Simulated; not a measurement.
input.yaml

```yaml
crystal:
  lattice:
    - [-1.9026064032, 1.9024788488, 1.3051351078]
    - [1.9024788488, -1.9026064032, 1.3051351078]
    - [3.0997803543, 3.0997803543, -1.3053687239]
  atoms:
    - { symbol: Mo, position: [0.9999784106, 2.15894e-05, 1.0] }
    - { symbol: Mo, position: [0.7500215894, 0.2499784106, 0.5] }
hamiltonian:
  xc: blyp
  pseudopotentials:
    kind: paw
    paw:
      Mo: "pseudopotentials/Mo.paw"
basis:
  ecutwfc: 420
  fft_grid_basis: typed
kpoints:
  mp_grid: { grid: [15, 15, 8], shift: [0, 0, 0] }
magnetization:
  spin_polarized: false
scf:
  occupations: { method: fermi_dirac, width: 0.1 }
  lower_state_search: "off"
output:
  stress: true
  write_density: true
  write_potential: true
  elf: true
  volumetric_format: npy
```

Terminal output

```
Engine: dft, x86_64-unknown-linux-gnu
Pseudopotentials: kind: paw
Pseudopotential: Mo, paw, valence charge 14, recommended cutoff 420 eV (normal) 
Functional definition: BLYP
  parameter beta = 0.0042
  parameter a = 0.04918
  parameter b = 0.132
  parameter c = 0.2533
  parameter d = 0.349
  exchange = b88_x(beta = beta)
  correlation = lyp_c(a = a, b = b, c = c, d = d)
Crystal: 2 atoms, lattice volume = 30.787 Å³
Basis set: ecut = 420 eV, 591 PW (Γ), exchange–correlation on 40×40×64 points (8 copies of the dense FFT grid, shifted against one another)
Bands: 18, of which v1, the nominal top of the filled ones, is band 14 counted from 1 (13 counted from 0)
Symmetry: 4 space group operations
Space group: C2/c (ITA 15), of the structure as read, at distance tolerance 3.1e-5 Å
k-points: 488 of 1800
Non-local potential: Mo, projectors of the file, l = 0: 3, l = 1: 2, l = 2: 2, l = 3: 1
PAW form: soft (Blöchl's): semilocal exchange-correlation on the pseudo side does not see the compensation charge
PAW frozen core: Mo, regenerated for the run's functional, and the local potential with it (the file was generated under x = pbe(κ = 0.804, μ = 0.2195149727645171), c = pbe(β = 0.06672455060314922))
PAW one-centre angular grid: Mo, 590 points (default); XC on 64 Gauss nodes
Initial density: superposition of atomic densities (neutral atoms: chi_scale 0, normalization atom), corrected by the library's trained network
Initial wavefunctions: pseudopotential atomic-orbital guess
Functional: x = b88, c = lyp
SCF iter   1: F=—  HF=-9937.631325 eV  |F-HF|=—  |Δ(HF+E_count)|=         —  Δρ=1.27e-2  dr2=5.11e-2  ethr=1.77e-3  ⟨swp⟩=5.1  Hψ=40148  notcnv=0
SCF iter   2: F=—  HF=-9937.619762 eV  |F-HF|=—  |Δ(HF+E_count)|=   1.16e-2  Δρ=7.12e-3  dr2=1.59e-2  ethr=1.83e-4  ⟨swp⟩=1.0  Hψ=12688  notcnv=0
SCF iter   3: F=—  HF=-9937.615543 eV  |F-HF|=—  |Δ(HF+E_count)|=   4.22e-3  Δρ=6.40e-4  dr2=8.65e-5  ethr=5.68e-5  ⟨swp⟩=3.0  Hψ=15892  notcnv=0
SCF iter   4: F=—  HF=-9937.615579 eV  |F-HF|=—  |Δ(HF+E_count)|=   3.59e-5  Δρ=6.74e-5  dr2=1.14e-6  ethr=3.09e-7  ⟨swp⟩=2.0  Hψ=11761  notcnv=0
iter 5 did not close the SCF: its close was put off for the readings that it lacked (scf_convergence_deferred on its scf_iter line)
SCF iter   5: F=-9937.615579 eV  HF=-9937.615579 eV  |F-HF|=3.78e-9  |Δ(HF+E_count)|=   9.43e-8  Δρ=1.29e-5  dr2=2.28e-8  ethr=4.06e-9  ⟨swp⟩=2.1  Hψ=15163  notcnv=0
SCF iter   6: F=-9937.615579 eV  HF=-9937.615579 eV  |F-HF|=7.59e-10  |Δ(HF+E_count)|=   1.90e-9  Δρ=2.94e-6  dr2=7.02e-10  ethr=8.15e-11  ⟨swp⟩=4.8  Hψ=48180  notcnv=0
SCF 1 converged in 6 iterations: F = -9937.615579 eV  dr2 = 7.02e-10
SCF converged after 6 iterations
Free energy (F): -9937.615579 eV
Harris-Foulkes:  -9937.615579 eV  (|F-HF|=7.59e-10)
Internal energy: -9937.567489 eV  (E = F + TS)
E sigma→0 (E₀):  -9937.591534 eV
Entropy (-TS):   -0.048090 eV (-24.045 meV/atom)
Fermi energy:    21.848932 eV
--- Per-component energies (eV) ---
  E_band       = -83.649860
  E_kinetic    = 888.214226
  E_local      = -1572.224771  (includes V_loc(G=0)·N_el)
  E_nonlocal   = 288.169090
  E_hartree    = 525.858447
  E_xc         = -361.804056
  E_vxc        = -451.011299  (∫ρ·V_xc dr)
  E_paw        = -6436.639719  (= ΣΔE_a)
  E_vpaw       = -288.513884  (= ΣTr[D̂ρ^β])
  E_aug_tail   = 0.000069  (compensation charges beyond the density's cutoff)
  E_ewald      = -3269.317676
  E_core_change = 0.176900  (= ΣΔE_core)
  E_smearing   = -0.048090  (= −TS)
  E_closure    = 0.000000  (closes the sum)
  Σ components = -9937.615579   (vs F -9937.615579, Δ=0.00e0)
--- Stress (GPa, compression-positive) ---
       21.630134       1.413363      -0.004859
        1.413363      21.630134      -0.004859
       -0.004859      -0.004859      21.802747
  P = ⅓ Tr σ = 21.6877 GPa (216.877 kbar)
--- Band table (eV; the first three rows and the last of 488) ---
  k-point 0: bands = ["-39.2616", "-38.9258", "-14.0308", "-13.0512", "-12.6017", "-12.4180", "-12.4100", "-12.3363", "14.9542", "16.7366", "19.1926", "19.4144", "20.4416", "22.3260", "22.7461", "22.7793", "24.0590", "24.0998"]
  k-point 1: bands = ["-39.2492", "-38.9390", "-13.9705", "-13.0377", "-12.6294", "-12.4074", "-12.4070", "-12.4057", "15.1339", "16.7982", "19.1930", "19.3863", "20.5449", "22.0155", "22.8167", "22.9373", "23.7229", "23.9161"]
  k-point 2: bands = ["-39.2137", "-38.9763", "-13.7970", "-12.9985", "-12.6951", "-12.6007", "-12.3990", "-12.3903", "15.6331", "16.9450", "19.2269", "19.3445", "20.8527", "21.3910", "22.4757", "23.0490", "23.1617", "23.4636"]
  k-point 487: bands = ["-39.0179", "-39.0179", "-13.9241", "-13.9241", "-12.6522", "-12.6522", "-12.5050", "-12.5050", "16.8112", "16.8112", "18.3026", "18.3026", "23.1934", "23.1934", "23.7608", "23.7608", "25.3008", "25.3008"]
```

Time and hardware: the BLYP equation of state behind this (2 atoms in its input) took 35 s of wall time on 2 threads (processor not recorded). The program was a development build.
